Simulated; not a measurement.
# Is this Mg₃ZnO₄ stable against decomposition?

The calculation used an electronic-structure code, DFT PBE, scalar-relativistic, plane waves, PAW. Settings: cutoff 420 eV, Γ-centred meshes spaced at most about 0.3 Å⁻¹ (2π included), Gaussian smearing. No spin polarisation.

Formation energies are uncorrected and refer to the elements' standard structures at the same level (O₂ as a molecule).

All energies are static (0 K, no zero-point motion).

The competitors are the elements and 18 reference phases of this chemical system (from databases or known types, among them Mg15Zn, Mg2Zn, Mg2Zn11, Mg2ZnO3, Mg3Zn, Mg3ZnO4, Mg5Zn, MgO), relaxed at the same level; some compounds that the Crystallography Open Database lists (Mg21Zn25, Mg4Zn7) aren't among them, so the margin is a lower bound.

The candidate was reached from: Mg and Zn ordered on rock salt sites.

Space group I4/mmm (No. 139). a = 4.271 Å, b = 4.271 Å, c = 8.560 Å, α = 90.00°, β = 90.00°, γ = 90.00°
```
atom  site  symmetry       x       y       z
  Mg    2a     4/mmm  0.0000  0.0000  0.0000
  Mg    4d      -4m2  0.0000  0.5000  0.2500
  Zn    2b     4/mmm  0.5000  0.5000  0.0000
   O    4e       4mm  0.5000  0.5000  0.2547
   O    4c      mmm. 0.0000  0.5000  0.0000
```

Question: Into what would it decompose?

Answer: Its formation energy is -2.337 eV/atom. The lowest competing mixture at this composition is this:

```tsv
phase	space group	source	share of atoms	ΔE_f (eV/atom)
MgO	Fm-3m (No. 225)	Materials Project	0.7500	-2.685
ZnO	P6_3mc (No. 186)	Materials Project	0.2500	-1.424
```

The mixture lies at -2.370 eV/atom, and the candidate lies at least 33 meV/atom above it. The candidate matches no cell in the subsets of the Crystallography Open Database and the Materials Project at hand. Whether it is a true minimum wasn't tested by phonons.
